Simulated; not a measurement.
Theory: DFT PBE, scalar-relativistic, plane waves, PAW. All cells share a 420 eV cutoff and Γ-centred k meshes spaced at most about 0.3 Å⁻¹ (2π included). No spin polarisation.

All energies are static (0 K, no zero-point motion).

Two relaxed structures of Be2CdTe3:

A.

```
Be Cd Te
1.0
    -2.08494    6.30831    3.02312
     2.08494   -6.30831    3.02312
     2.08494    6.30831   -3.02312
Be Cd Te
2 1 3
Direct
  0.67085 0.99964 0.67121
  0.32843 0.99964 0.32879
  0.99320 0.99320 0.00000
  0.90971 0.72491 0.18480
  0.54012 0.72491 0.81520
  0.30770 0.80770 0.50000
```

B.

```
Be Cd Te
1.0
    -2.08623    2.08623    9.21516
     2.08623   -2.08623    9.21516
     2.08623    2.08623   -9.21516
Be Cd Te
2 1 3
Direct
  0.67521 0.67521 0.00000
  0.32479 0.32479 0.00000
  0.00000 0.00000 0.00000
  0.39744 0.89744 0.50000
  0.10256 0.60256 0.50000
  0.75000 0.25000 0.50000
```

Problem. Which would you expect to be lower, and how large is the difference?

Solution. A is lower, by 20 meV/atom. A has Be and Cd ordered on zinc blende sites, space group Imm2 (No. 44), 26.5 Å³/atom and a gap of 1.76 eV on its mesh; B has Be and Cd ordered on zinc blende sites, space group I-4m2 (No. 119), 26.7 Å³/atom and a gap of 1.81 eV. In A, Be has 4 Te at 2.45–2.50 Å; Cd is surrounded by 4 Te at 2.82–2.84 Å; Te on a site of symmetry m has 3 Be at 2.46–2.50 Å and 1 Cd at 2.84 Å; 1 more site not described. In B, Be is surrounded by 4 Te at 2.48–2.50 Å; around Cd lie 4 Te at 2.82 Å; Te on a site of symmetry 2mm has 2 Be at 2.48 Å and 2 Cd at 2.82 Å; 1 more site not described. Both come from invented guesses. The lowest form computed isn't among them: it has Be and Cd ordered on wurtzite sites, space group Cmc2_1 (No. 36), 26.4 Å³/atom and lies 10 meV/atom below the best shown.

These runs have no spin–orbit coupling, which can matter for Te. Kohn–Sham gaps at this level usually fall short of measured ones. The missing spin–orbit coupling can work the other way here. Cells relaxed within their symmetry can be saddle points. Some candidate types were left out of the draw beforehand, so a known form may be missing.
